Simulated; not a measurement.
The calculation used an electronic-structure code, DFT PBE, scalar-relativistic, plane waves, PAW. Cutoff 420 eV, Γ-centred meshes of about 0.25 Å⁻¹ or finer for metals and 0.3 Å⁻¹ for insulators (2π included), Gaussian smearing. No spin polarisation.

Temperature and zero-point effects are left out.

Two forms of Cd4P were relaxed alike.

A.

```xyz
5
Lattice="3.2824 -4.7346 0.0000 3.2824 4.7346 0.0000 0.0000 0.0000 3.8930" Properties=species:S:1:pos:R:3 pbc="T T T"
Cd    4.7084    0.0000    1.9465
Cd    1.8564    0.0000    1.9465
Cd    3.2824   -2.0595    0.0000
Cd    3.2824    2.0595    0.0000
P     0.0000    0.0000    0.0000
```

B.

```xyz
10
Lattice="6.1606 0.0000 0.0000 0.0000 6.1606 0.0000 0.0000 0.0000 6.3747" Properties=species:S:1:pos:R:3 pbc="T T T"
Cd    0.0000    0.0000    0.0000
Cd    3.0803    3.0803    0.0000
Cd    3.0803    0.0000    0.9184
Cd    0.0000    3.0803    5.4563
Cd    1.5402    4.6205    3.1874
Cd    4.6205    1.5402    3.1874
Cd    4.6205    4.6205    3.1874
Cd    1.5402    1.5402    3.1874
P     3.0803    0.0000    4.6708
P     0.0000    3.0803    1.7039
```

Problem. Which form is favoured at zero pressure, and by what margin per atom?

Solution. A is lower, by 71 meV/atom. A has space group Cmmm (No. 65), 24.2 Å³/atom and no gap on its mesh; B has space group P4/nmm (No. 129), 24.2 Å³/atom and no gap. Counting Cd atoms around P (those within 1.25 times the shortest such distance or 1.15 times the sum of covalent radii), A has P 6 and B has P 5. Even the lower one lies +0.11 eV/atom against the reference forms of the elements (uncorrected), so neither is stable at this level. In A, around Cd on a site of symmetry 2mm lie 2 P at 2.69 Å, 1 Cd at 2.85 Å and 4 Cd at 3.17 Å; Cd on a site of symmetry m2m is surrounded by 1 P at 2.68 Å and 6 Cd at 3.17–3.34 Å; P has 6 Cd at 2.68–2.69 Å. In B, Cd on a site of symmetry -4m2 has 4 Cd at 3.21 Å, 4 P at 3.52 Å and 8 Cd at 3.86 Å; around Cd on a site of symmetry 4mm lie 1 P at 2.62 Å and 8 Cd at 3.15–3.21 Å; around P lie 5 Cd at 2.62–2.64 Å and 4 Cd at 3.52 Å; 1 more site not described. Both come from trial cells of a structure search, whose lowest cell (P-1, 23.1 Å³/atom) lies 53 meV/atom below the lower of the two.

With atoms moved at random, A (by 53 meV/atom) fell into a lower structure. B had no clear such test and can be a saddle point. Some structure types and database cells were kept out of the candidates from the start, so a known form may be missing.

Wall-clock times, where recorded: PBE phonon run, 3.6 min on 3 threads; PBE cell relaxation (3 runs, 5 to 10 atoms), 3.7 to 12 min each on one thread. They ran on Intel Xeon Platinum 8375C (Ice Lake). Launch command of the longest: `dft run input.yaml --threads 1 --pin off --max-ram 2560MiB --backend cpu --events-out ev --progress --plain --runs-dir out`. This isn't a like-for-like benchmark. The hosts were shared with other jobs. The program was a development build.
